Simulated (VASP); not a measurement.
A run of VASP 6.6.1:

File INCAR:

```
SYSTEM = Ta3Sn
ALGO = Fast
EDIFF = 1E-8
ENCUT = 520
GGA = PE
ISIF = 2
ISMEAR = -1
LASPH = .TRUE.
LCHARG = .FALSE.
LEFG = .TRUE.
LREAL = .FALSE.
LWAVE = .FALSE.
NBANDS = 57
NELM = 60
PREC = Accurate
SIGMA = 0.05
```

KPOINTS

```
k-points
0
G
  5 5 5
  0 0 0
```

The input POSCAR:

```
Ta3Sn
1.0
    5.2760000000      0.0000000000      0.0000000000
    0.0000000000      5.2760000000      0.0000000000
    0.0000000000      0.0000000000      5.2760000000
Ta Sn
6 2
Direct
    0.2500000000      0.0000000000      0.5000000000
    0.5000000000      0.7500000000      0.0000000000
    0.7500000000      0.0000000000      0.5000000000
    0.5000000000      0.2500000000      0.0000000000
    0.0000000000      0.5000000000      0.7500000000
    0.0000000000      0.5000000000      0.2500000000
    0.0000000000      0.0000000000      0.0000000000
    0.5000000000      0.5000000000      0.5000000000
```

Potentials or basis: VASP PAW PBE potentials, release 64 (Ta_pv, Sn_d).

Launch:

```console
$ cat potpaw_PBE.64/Ta_pv/POTCAR potpaw_PBE.64/Sn_d/POTCAR > POTCAR
$ mpirun -np 1 vasp_std > vasp.out
```

Hardware: 1 thread of Intel(R) Xeon(R) Platinum 8259CL CPU @ 2.50GHz (Skylake/Cascade Lake), on a shared host.

Q: How long does it take, and how much memory?

A: Run time: 3.6 min on 1 thread of Intel(R) Xeon(R) Platinum 8259CL CPU @ 2.50GHz (Skylake/Cascade Lake), on a shared host, peak memory 0.27 GiB. Counts: scf iterations 28, k points 10.
